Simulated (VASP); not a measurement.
Set up this calculation in VASP 6.6.1, as the native input.

- Task: relaxation of cell and atoms
- Functional: PBE
- Potentials or basis: VASP PAW PBE potentials, release 64 (Ca_sv, Se)
- Cutoff: 600 eV
- k mesh: 4 × 4 × 4
- Occupations: gaussian, width 0.1 eV
- Spin: no spin polarisation
- Dipole correction: no
- Further INCAR settings: ALGO = Normal; EDIFF = 1e-06; IBRION = 2; EDIFFG = -0.04; NSW = 90; ISIF = 3

The structure of Ca2Se lies in POSCAR:

```
Ca2Se
1.0
   -3.4049905800      3.4049905800      2.7727767500
    3.4049905800     -3.4049905800      2.7727767500
    3.4049905800      3.4049905800     -2.7727767500
Ca Se
4 2
Direct
    0.1611200000      0.6611200000      0.8222400000
    0.6611200000      0.8388800000      0.5000000000
    0.8388800000      0.3388800000      0.1777600000
    0.3388800000      0.1611200000      0.5000000000
    0.7500000000      0.7500000000      0.0000000000
    0.2500000000      0.2500000000      0.0000000000
```

The cell was built by a generator and needn't be a form met in nature.

The cell isn't the ideal one: species swapped into the FeSn2 type (I4/mcm, No. 140).

One way to write it, as run:

INCAR

```
SYSTEM = Ca2Se
PREC     = Accurate       ! precision mode
ENCUT    = 600            ! plane-wave cutoff, eV
EDIFF    = 1E-6           ! SCF threshold, eV
ISMEAR   = 0              ! smearing method
SIGMA    = 0.1            ! smearing width, eV
LREAL    = .False.        ! projectors in reciprocal space
LASPH    = .True.         ! aspherical terms in the spheres
NELM     = 100            ! most SCF steps
ALGO     = Normal         ! electronic algorithm
ISIF     = 3              ! what is computed and relaxed
LWAVE    = .False.        ! write WAVECAR
LCHARG   = .False.        ! write CHGCAR
GGA      = PE             ! functional
IBRION   = 2              ! ionic algorithm
NSW      = 90             ! ionic steps
EDIFFG   = -0.04          ! ionic threshold
```

KPOINTS

```
regular mesh
0
Gamma
  4 4 4
  0 0 0
```

Potentials or basis: VASP PAW PBE potentials, release 64 (Ca_sv, Se).

Run with:

```console
$ cat potpaw_PBE.64/Ca_sv/POTCAR potpaw_PBE.64/Se/POTCAR > POTCAR
$ mpirun -np 1 vasp_std > vasp.out
```

It gave:

```
Relaxed volume                         : 30.10 Å³/atom
Relaxed cell                           : a = 6.170 Å, b = 6.170 Å, c = 6.170 Å, α = 110.73°, β = 110.73°, γ = 106.99°
Space group after relaxing (to 0.05 Å) : I4/mcm (No. 140)
Energy gained by relaxing              : 651.4 meV/atom
Ionic steps                            : 13
Pressure after relaxing                : 0.0 GPa
Largest force after relaxing           : 0.004 eV/Å
Band gap on the k mesh                 : none (metal or under the smearing width)
```

Caveat: the k mesh is coarse (spacing up to 0.37 Å⁻¹), so the values aren't converged; the volume moved by over 15 % at a fixed basis, so the end points are rough.

Run time: 16 min on 1 thread of Intel(R) Xeon(R) Platinum 8259CL CPU @ 2.50GHz (Skylake/Cascade Lake), with other jobs on the host, peak memory 0.37 GiB.
